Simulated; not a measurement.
# LaAs (rocksalt): zero-pressure volume and bulk modulus with LDA

What volume and stiffness does LDA give for LaAs (rocksalt)?

Program: an electronic-structure code. Level of theory: DFT LDA, scalar-relativistic, plane waves, PAW. These are calculated values, not measurements.

1 further run of the same task is left out (set aside as unsound or not needed).

### 1 The system as given

Symmetry: Fm-3m, No. 225, cubic system. The conventional cell has a = 6.125 Å, b = 6.125 Å, c = 6.125 Å, α = 90.00°, β = 90.00°, γ = 90.00°. Around La (site symmetry m-3m) lie 6 As at 3.06 Å. As (site symmetry m-3m) has 6 La at 3.06 Å as nearest neighbours.

Coordinates:

```
CELL_PARAMETERS angstrom
0.00000 3.06250 3.06250
3.06250 0.00000 3.06250
3.06250 3.06250 0.00000
ATOMIC_POSITIONS crystal
La 0.50000 0.50000 0.50000
As 0.00000 0.00000 0.00000
```

An earlier run on this cell at PBE gave 2.44 GPa at 28.723 Å³/atom (6×6×6 mesh), a metal on this mesh.

### 2 At the given cell

input.yaml reads:

```yaml
crystal:
  lattice:
    - [0.0, 3.0624999861, 3.0624999861]
    - [3.0624999861, 0.0, 3.0624999861]
    - [3.0624999861, 3.0624999861, 0.0]
  atoms:
    - { symbol: La, position: [0.5, 0.5, 0.5] }
    - { symbol: As, position: [0.0, 0.0, 0.0] }
basis:
  ecutwfc: 420
  ecutrho_ratio: 4
kpoints:
  mp_grid: { grid: [6, 6, 6] }
hamiltonian:
  xc: lda
scf:
  occupations: { method: gaussian, width: 0.05 }
output:
  forces: true
  stress: true
  eigenvalues: true
```

Started as:

```bash
dft run input.yaml --threads 4 --pin off --max-ram 6144MiB --backend cpu --events-out ev --progress --plain --runs-dir out
```

The log of the run, cut to the lines that bear on the results:

```text
Warning: RAYON_NUM_THREADS=4 ignored (pool sized by the plan → 4); use --threads N
[...]
Pseudopotentials: kind: paw
Pseudopotential: La, paw, valence charge 11, recommended cutoff 420 eV (normal), La.paw
Pseudopotential: As, paw, valence charge 15, recommended cutoff 420 eV (normal), As.paw
Functional definition: SPW92
[...]
Crystal: 2 atoms, lattice volume = 57.446 Å³
Basis set: ecut = 420 eV, 1139 PW (Γ)
Bands: 17, of which v1, the nominal top of the filled ones, is band 13 counted from 1 (12 counted from 0)
Symmetry: 48 space group operations
Space group: Fm-3m (ITA 225), of the structure as read, at distance tolerance 3.9e-5 Å
k-points: 16 of 216
[...]
SCF iter   1: F=—  HF=-10852.879311 eV  |F-HF|=—  |Δ(HF+E_count)|=         —  Δρ=4.18e-3  dr2=5.18e-3  ethr=1.77e-3  ⟨swp⟩=4.0  Hψ=1109  notcnv=0
[...]
SCF iter   6: F=-10852.876677 eV  HF=-10852.876677 eV  |F-HF|=9.31e-10  |Δ(HF+E_count)|=   1.99e-8  Δρ=5.78e-6  dr2=8.90e-9  ethr=3.85e-10  ⟨swp⟩=5.3  Hψ=1264  notcnv=0
[...]
SCF converged after 6 iterations
Free energy (F): -10852.876677 eV
[...]
E sigma→0 (E₀):  -10852.876677 eV
Entropy (-TS):   -0.000001 eV (-0.001 meV/atom)
Fermi energy:    9.818234 eV
[...]
--- Forces (eV/Å), atoms counted from 1 ---
  atom   1  La     0.00000000     0.00000000     0.00000000
  atom   2  As    -0.00000000    -0.00000000     0.00000000
[...]
--- Stress (GPa, compression-positive) ---
       -2.034890      -0.000000       0.000000
       -0.000000      -2.034890       0.000000
        0.000000       0.000000      -2.034890
  P = ⅓ Tr σ = -2.0349 GPa (-20.349 kbar)
--- Band table (eV; the first three rows and the last of 16) ---
  k-point 0: bands = ["-24.2480", "-24.2480", "-24.2358", "-24.2358", "-24.2358", "-22.1676", "-5.6683", "-5.6683", "-5.6683", "-0.0982", "9.9516", "9.9516", "9.9516", "11.4645", "11.4645", "11.4645", "12.1355"]
[...]
```

Run time: 0.39 s. Hardware: 4 threads of Intel Xeon Platinum 8488C (Sapphire Rapids), shared host; peak memory 0.4 GiB.

In short: volume 28.723 Å³/atom, pressure -2.03 GPa, metallic.

### 3 Stepping to 28.333 Å³/atom

input.yaml, as its differences from that of step 2:

```diff
@@ -2,5 +2,5 @@
   lattice:
-    - [0.0, 3.0624999861, 3.0624999861]
-    - [3.0624999861, 0.0, 3.0624999861]
-    - [3.0624999861, 3.0624999861, 0.0]
+    - [0.0, 3.0485883334, 3.0485883334]
+    - [3.0485883334, 0.0, 3.0485883334]
+    - [3.0485883334, 3.0485883334, 0.0]
   atoms:
```

Started as:

```bash
dft run input.yaml --threads 4 --pin off --max-ram 6144MiB --backend cpu --events-out ev --progress --plain --runs-dir out
```

The log of the run, cut to the lines that bear on the results:

```text
Warning: RAYON_NUM_THREADS=4 ignored (pool sized by the plan → 4); use --threads N
[...]
[... 4 set-up lines as earlier in the session ...]
[...]
Crystal: 2 atoms, lattice volume = 56.666 Å³
Basis set: ecut = 420 eV, 1067 PW (Γ)
Bands: 17, of which v1, the nominal top of the filled ones, is band 13 counted from 1 (12 counted from 0)
[... 1 set-up line as earlier in the session ...]
Space group: Fm-3m (ITA 225), of the structure as read, at distance tolerance 3.8e-5 Å
k-points: 16 of 216
[...]
SCF iter   1: F=—  HF=-10852.886904 eV  |F-HF|=—  |Δ(HF+E_count)|=         —  Δρ=4.18e-3  dr2=5.24e-3  ethr=1.77e-3  ⟨swp⟩=4.0  Hψ=1108  notcnv=0
[...]
SCF iter   6: F=-10852.884278 eV  HF=-10852.884278 eV  |F-HF|=3.98e-10  |Δ(HF+E_count)|=   1.36e-8  Δρ=4.58e-6  dr2=4.46e-9  ethr=3.85e-10  ⟨swp⟩=4.6  Hψ=1078  notcnv=0
[...]
SCF converged after 6 iterations
Free energy (F): -10852.884278 eV
[...]
E sigma→0 (E₀):  -10852.884275 eV
Entropy (-TS):   -0.000006 eV (-0.003 meV/atom)
Fermi energy:    9.991531 eV
[...]
--- Forces (eV/Å), atoms counted from 1 ---
  atom   1  La     0.00000000    -0.00000000    -0.00000000
  atom   2  As    -0.00000000     0.00000000    -0.00000000
[...]
--- Stress (GPa, compression-positive) ---
       -1.079657       0.000000      -0.000000
       -0.000000      -1.079657      -0.000000
       -0.000000      -0.000000      -1.079657
  P = ⅓ Tr σ = -1.0797 GPa (-10.797 kbar)
--- Band table (eV; the first three rows and the last of 16) ---
  k-point 0: bands = ["-24.0714", "-24.0714", "-24.0588", "-24.0588", "-24.0588", "-21.9447", "-5.4459", "-5.4459", "-5.4459", "0.0476", "10.1312", "10.1312", "10.1312", "11.6404", "11.6404", "11.6404", "12.3517"]
[...]
```

Wall time 0.38 s (4 threads of Intel Xeon Platinum 8488C (Sapphire Rapids), shared host); peak memory 0.4 GiB.

In short: volume 28.333 Å³/atom, pressure -1.08 GPa, a metal on this mesh.

### 4 Stepping to 27.926 Å³/atom

input.yaml, as its differences from that of step 3:

```diff
@@ -2,5 +2,5 @@
   lattice:
-    - [0.0, 3.0485883334, 3.0485883334]
-    - [3.0485883334, 0.0, 3.0485883334]
-    - [3.0485883334, 3.0485883334, 0.0]
+    - [0.0, 3.0338989656, 3.0338989656]
+    - [3.0338989656, 0.0, 3.0338989656]
+    - [3.0338989656, 3.0338989656, 0.0]
   atoms:
```

Started as:

```bash
dft run input.yaml --threads 4 --pin off --max-ram 6144MiB --backend cpu --events-out ev --progress --plain --runs-dir out
```

The log of the run, cut to the lines that bear on the results:

```text
Warning: RAYON_NUM_THREADS=4 ignored (pool sized by the plan → 4); use --threads N
[...]
[... 4 set-up lines as earlier in the session ...]
[...]
Crystal: 2 atoms, lattice volume = 55.851 Å³
Basis set: ecut = 420 eV, 1067 PW (Γ)
Bands: 17, of which v1, the nominal top of the filled ones, is band 13 counted from 1 (12 counted from 0)
[... 2 set-up lines as earlier in the session ...]
k-points: 16 of 216
[...]
SCF iter   1: F=—  HF=-10852.889775 eV  |F-HF|=—  |Δ(HF+E_count)|=         —  Δρ=4.18e-3  dr2=5.27e-3  ethr=1.77e-3  ⟨swp⟩=4.0  Hψ=1106  notcnv=0
[...]
SCF iter   6: F=-10852.887068 eV  HF=-10852.887068 eV  |F-HF|=1.64e-11  |Δ(HF+E_count)|=   7.43e-9  Δρ=4.16e-6  dr2=3.69e-9  ethr=3.85e-10  ⟨swp⟩=5.2  Hψ=1239  notcnv=0
[...]
SCF converged after 6 iterations
Free energy (F): -10852.887068 eV
[...]
E sigma→0 (E₀):  -10852.887050 eV
Entropy (-TS):   -0.000036 eV (-0.018 meV/atom)
Fermi energy:    10.174669 eV
[...]
--- Forces (eV/Å), atoms counted from 1 ---
  atom   1  La     0.00000000     0.00000000    -0.00000000
  atom   2  As    -0.00000000    -0.00000000    -0.00000000
[...]
--- Stress (GPa, compression-positive) ---
       -0.004657       0.000000       0.000000
       -0.000000      -0.004657      -0.000000
        0.000000       0.000000      -0.004657
  P = ⅓ Tr σ = -0.0047 GPa (-0.047 kbar)
--- Band table (eV; the first three rows and the last of 16) ---
  k-point 0: bands = ["-23.8821", "-23.8821", "-23.8690", "-23.8690", "-23.8690", "-21.7061", "-5.2077", "-5.2077", "-5.2077", "0.2048", "10.3242", "10.3242", "10.3242", "11.8291", "11.8291", "11.8291", "12.5831"]
[...]
```

Wall time 0.38 s (4 threads of Intel Xeon Platinum 8488C (Sapphire Rapids), shared host); peak memory 0.4 GiB.

Read off: volume 27.926 Å³/atom, pressure 0.00 GPa, no gap.

### 5 Volume × 0.98 of the new zero

input.yaml, as its differences from that of step 4:

```diff
@@ -2,5 +2,5 @@
   lattice:
-    - [0.0, 3.0338989656, 3.0338989656]
-    - [3.0338989656, 0.0, 3.0338989656]
-    - [3.0338989656, 3.0338989656, 0.0]
+    - [0.0, 3.013536614, 3.013536614]
+    - [3.013536614, 0.0, 3.013536614]
+    - [3.013536614, 3.013536614, 0.0]
   atoms:
```

Started as:

```bash
dft run input.yaml --threads 4 --pin off --max-ram 6144MiB --backend cpu --events-out ev --progress --plain --runs-dir out
```

The log of the run, cut to the lines that bear on the results:

```text
Warning: RAYON_NUM_THREADS=4 ignored (pool sized by the plan → 4); use --threads N
[...]
[... 4 set-up lines as earlier in the session ...]
[...]
Crystal: 2 atoms, lattice volume = 54.734 Å³
Basis set: ecut = 420 eV, 1067 PW (Γ)
Bands: 17, of which v1, the nominal top of the filled ones, is band 13 counted from 1 (12 counted from 0)
[... 2 set-up lines as earlier in the session ...]
k-points: 16 of 216
[...]
SCF iter   1: F=—  HF=-10852.884306 eV  |F-HF|=—  |Δ(HF+E_count)|=         —  Δρ=4.18e-3  dr2=5.28e-3  ethr=1.77e-3  ⟨swp⟩=4.0  Hψ=1108  notcnv=0
[...]
SCF iter   6: F=-10852.881605 eV  HF=-10852.881605 eV  |F-HF|=1.26e-10  |Δ(HF+E_count)|=   1.37e-8  Δρ=4.45e-6  dr2=4.46e-9  ethr=3.85e-10  ⟨swp⟩=5.1  Hψ=1234  notcnv=0
[...]
SCF converged after 6 iterations
Free energy (F): -10852.881605 eV
[...]
E sigma→0 (E₀):  -10852.881470 eV
Entropy (-TS):   -0.000269 eV (-0.134 meV/atom)
Fermi energy:    10.433725 eV
[...]
--- Forces (eV/Å), atoms counted from 1 ---
  atom   1  La     0.00000000    -0.00000000     0.00000000
  atom   2  As    -0.00000000     0.00000000    -0.00000000
[...]
--- Stress (GPa, compression-positive) ---
        1.594234       0.000000       0.000000
       -0.000000       1.594234      -0.000000
       -0.000000       0.000000       1.594234
  P = ⅓ Tr σ = 1.5942 GPa (15.942 kbar)
--- Band table (eV; the first three rows and the last of 16) ---
  k-point 0: bands = ["-23.6166", "-23.6166", "-23.6028", "-23.6028", "-23.6028", "-21.3699", "-4.8715", "-4.8715", "-4.8715", "0.4273", "10.5968", "10.5968", "10.5968", "12.0955", "12.0955", "12.0955", "12.9088"]
[...]
```

Wall time 0.39 s (4 threads of Intel Xeon Platinum 8488C (Sapphire Rapids), shared host); peak memory 0.4 GiB.

In short: volume 27.367 Å³/atom, pressure 1.59 GPa, a metal on this mesh.

### 6 Volume × 1.02 of the new zero

input.yaml, as its differences from that of step 5:

```diff
@@ -2,5 +2,5 @@
   lattice:
-    - [0.0, 3.013536614, 3.013536614]
-    - [3.013536614, 0.0, 3.013536614]
-    - [3.013536614, 3.013536614, 0.0]
+    - [0.0, 3.0539915973, 3.0539915973]
+    - [3.0539915973, 0.0, 3.0539915973]
+    - [3.0539915973, 3.0539915973, 0.0]
   atoms:
```

Started as:

```bash
dft run input.yaml --threads 4 --pin off --max-ram 6144MiB --backend cpu --events-out ev --progress --plain --runs-dir out
```

The log of the run, cut to the lines that bear on the results:

```text
Warning: RAYON_NUM_THREADS=4 ignored (pool sized by the plan → 4); use --threads N
[...]
[... 4 set-up lines as earlier in the session ...]
[...]
Crystal: 2 atoms, lattice volume = 56.968 Å³
Basis set: ecut = 420 eV, 1139 PW (Γ)
Bands: 17, of which v1, the nominal top of the filled ones, is band 13 counted from 1 (12 counted from 0)
[... 2 set-up lines as earlier in the session ...]
k-points: 16 of 216
[...]
SCF iter   1: F=—  HF=-10852.884435 eV  |F-HF|=—  |Δ(HF+E_count)|=         —  Δρ=4.17e-3  dr2=5.21e-3  ethr=1.77e-3  ⟨swp⟩=4.0  Hψ=1108  notcnv=0
[...]
SCF iter   6: F=-10852.881879 eV  HF=-10852.881879 eV  |F-HF|=5.73e-10  |Δ(HF+E_count)|=   5.17e-9  Δρ=4.68e-6  dr2=5.10e-9  ethr=3.85e-10  ⟨swp⟩=4.8  Hψ=1109  notcnv=0
[...]
SCF converged after 6 iterations
Free energy (F): -10852.881879 eV
[...]
E sigma→0 (E₀):  -10852.881878 eV
Entropy (-TS):   -0.000003 eV (-0.001 meV/atom)
Fermi energy:    9.924617 eV
[...]
--- Forces (eV/Å), atoms counted from 1 ---
  atom   1  La     0.00000000    -0.00000000    -0.00000000
  atom   2  As    -0.00000000     0.00000000     0.00000000
[...]
--- Stress (GPa, compression-positive) ---
       -1.457734       0.000000       0.000000
       -0.000000      -1.457734      -0.000000
       -0.000000       0.000000      -1.457734
  P = ⅓ Tr σ = -1.4577 GPa (-14.577 kbar)
--- Band table (eV; the first three rows and the last of 16) ---
  k-point 0: bands = ["-24.1403", "-24.1403", "-24.1279", "-24.1279", "-24.1279", "-22.0316", "-5.5327", "-5.5327", "-5.5327", "-0.0094", "10.0611", "10.0611", "10.0611", "11.5718", "11.5718", "11.5718", "12.2674"]
[...]
```

It took 0.39 s on 4 threads of Intel Xeon Platinum 8488C (Sapphire Rapids), shared host; peak memory 0.4 GiB.

Result: volume 28.484 Å³/atom, pressure -1.46 GPa, metallic.

### 7 Volume × 0.96 of the new zero

input.yaml, as its differences from that of step 6:

```diff
@@ -2,5 +2,5 @@
   lattice:
-    - [0.0, 3.0539915973, 3.0539915973]
-    - [3.0539915973, 0.0, 3.0539915973]
-    - [3.0539915973, 3.0539915973, 0.0]
+    - [0.0, 2.9928953045, 2.9928953045]
+    - [2.9928953045, 0.0, 2.9928953045]
+    - [2.9928953045, 2.9928953045, 0.0]
   atoms:
```

Started as:

```bash
dft run input.yaml --threads 4 --pin off --max-ram 6144MiB --backend cpu --events-out ev --progress --plain --runs-dir out
```

The log of the run, cut to the lines that bear on the results:

```text
Warning: RAYON_NUM_THREADS=4 ignored (pool sized by the plan → 4); use --threads N
[...]
[... 4 set-up lines as earlier in the session ...]
[...]
Crystal: 2 atoms, lattice volume = 53.617 Å³
Basis set: ecut = 420 eV, 1067 PW (Γ)
Bands: 17, of which v1, the nominal top of the filled ones, is band 13 counted from 1 (12 counted from 0)
[... 2 set-up lines as earlier in the session ...]
k-points: 16 of 216
[...]
SCF iter   1: F=—  HF=-10852.867065 eV  |F-HF|=—  |Δ(HF+E_count)|=         —  Δρ=4.14e-3  dr2=4.94e-3  ethr=1.77e-3  ⟨swp⟩=4.1  Hψ=1102  notcnv=0
[...]
SCF iter   6: F=-10852.864566 eV  HF=-10852.864566 eV  |F-HF|=5.58e-10  |Δ(HF+E_count)|=   9.96e-9  Δρ=4.69e-6  dr2=5.12e-9  ethr=3.85e-10  ⟨swp⟩=5.1  Hψ=1226  notcnv=0
[...]
SCF converged after 6 iterations
Free energy (F): -10852.864566 eV
[...]
E sigma→0 (E₀):  -10852.864082 eV
Entropy (-TS):   -0.000966 eV (-0.483 meV/atom)
Fermi energy:    10.702252 eV
[...]
--- Forces (eV/Å), atoms counted from 1 ---
  atom   1  La     0.00000000    -0.00000000    -0.00000000
  atom   2  As    -0.00000000    -0.00000000    -0.00000000
[...]
--- Stress (GPa, compression-positive) ---
        3.308405       0.000000      -0.000000
        0.000000       3.308405       0.000000
       -0.000000       0.000000       3.308405
  P = ⅓ Tr σ = 3.3084 GPa (33.084 kbar)
--- Band table (eV; the first three rows and the last of 16) ---
  k-point 0: bands = ["-23.3487", "-23.3487", "-23.3342", "-23.3342", "-23.3342", "-21.0226", "-4.5233", "-4.5233", "-4.5233", "0.6562", "10.8776", "10.8776", "10.8776", "12.3720", "12.3720", "12.3720", "13.2442"]
[...]
```

Wall time 0.38 s (4 threads of Intel Xeon Platinum 8488C (Sapphire Rapids), shared host); peak memory 0.4 GiB.

Read off: volume 26.809 Å³/atom, pressure 3.31 GPa, no gap.

### 8 Volume × 1.04 of the new zero

input.yaml, as its differences from that of step 7:

```diff
@@ -2,5 +2,5 @@
   lattice:
-    - [0.0, 2.9928953045, 2.9928953045]
-    - [2.9928953045, 0.0, 2.9928953045]
-    - [2.9928953045, 2.9928953045, 0.0]
+    - [0.0, 3.0738232672, 3.0738232672]
+    - [3.0738232672, 0.0, 3.0738232672]
+    - [3.0738232672, 3.0738232672, 0.0]
   atoms:
```

Started as:

```bash
dft run input.yaml --threads 4 --pin off --max-ram 6144MiB --backend cpu --events-out ev --progress --plain --runs-dir out
```

The log of the run, cut to the lines that bear on the results:

```text
Warning: RAYON_NUM_THREADS=4 ignored (pool sized by the plan → 4); use --threads N
[...]
[... 4 set-up lines as earlier in the session ...]
[...]
Crystal: 2 atoms, lattice volume = 58.085 Å³
Basis set: ecut = 420 eV, 1139 PW (Γ)
Bands: 17, of which v1, the nominal top of the filled ones, is band 13 counted from 1 (12 counted from 0)
[... 2 set-up lines as earlier in the session ...]
k-points: 16 of 216
[...]
SCF iter   1: F=—  HF=-10852.869715 eV  |F-HF|=—  |Δ(HF+E_count)|=         —  Δρ=4.17e-3  dr2=5.12e-3  ethr=1.77e-3  ⟨swp⟩=4.0  Hψ=1109  notcnv=0
[...]
SCF iter   6: F=-10852.867071 eV  HF=-10852.867071 eV  |F-HF|=1.12e-9  |Δ(HF+E_count)|=   1.98e-8  Δρ=5.89e-6  dr2=9.50e-9  ethr=3.85e-10  ⟨swp⟩=5.4  Hψ=1255  notcnv=0
[...]
SCF converged after 6 iterations
Free energy (F): -10852.867071 eV
[...]
E sigma→0 (E₀):  -10852.867071 eV
Entropy (-TS):   -0.000001 eV (-0.000 meV/atom)
Fermi energy:    9.674816 eV
[...]
--- Forces (eV/Å), atoms counted from 1 ---
  atom   1  La     0.00000000    -0.00000000     0.00000000
  atom   2  As    -0.00000000     0.00000000     0.00000000
[...]
--- Stress (GPa, compression-positive) ---
       -2.768559      -0.000000      -0.000000
       -0.000000      -2.768559      -0.000000
        0.000000      -0.000000      -2.768559
  P = ⅓ Tr σ = -2.7686 GPa (-27.686 kbar)
--- Band table (eV; the first three rows and the last of 16) ---
  k-point 0: bands = ["-24.3899", "-24.3899", "-24.3781", "-24.3781", "-24.3781", "-22.3469", "-5.8470", "-5.8470", "-5.8470", "-0.2149", "9.8076", "9.8076", "9.8076", "11.3232", "11.3232", "11.3232", "11.9616"]
[...]
```

It took 0.39 s on 4 threads of Intel Xeon Platinum 8488C (Sapphire Rapids), shared host; peak memory 0.4 GiB.

This gives: volume 29.043 Å³/atom, pressure -2.77 GPa, metallic.

### 9 Energy and pressure against volume

Energies have the smearing extrapolated to zero and count from the lowest point.

```
volume (Å³/atom)  energy (meV/atom)  pressure (GPa)
          26.809              11.48            3.31
          27.367               2.79            1.59
          27.926               0.00            0.00
          28.484               2.59           -1.46
          29.043               9.99           -2.77
```

volume (Å³/atom), energy (meV/atom) and a bar:
```
    26.81       11.5 ##############################
    27.37        2.8 #######
    27.93        0.0 
    28.48        2.6 #######
    29.04       10.0 ##########################
```

### 10 Results

```
       quantity           value
             V0  27.927 Å³/atom
             B0          77 GPa
gap on the mesh    none (metal)
    time in all           2.7 s
```

LDA puts the minimum at 27.93 Å³/atom, -2.8 % from the cell given, which stood at 2.4 GPa under PBE, with a bulk modulus of 77 GPa. The PAW datasets were made for PBE.
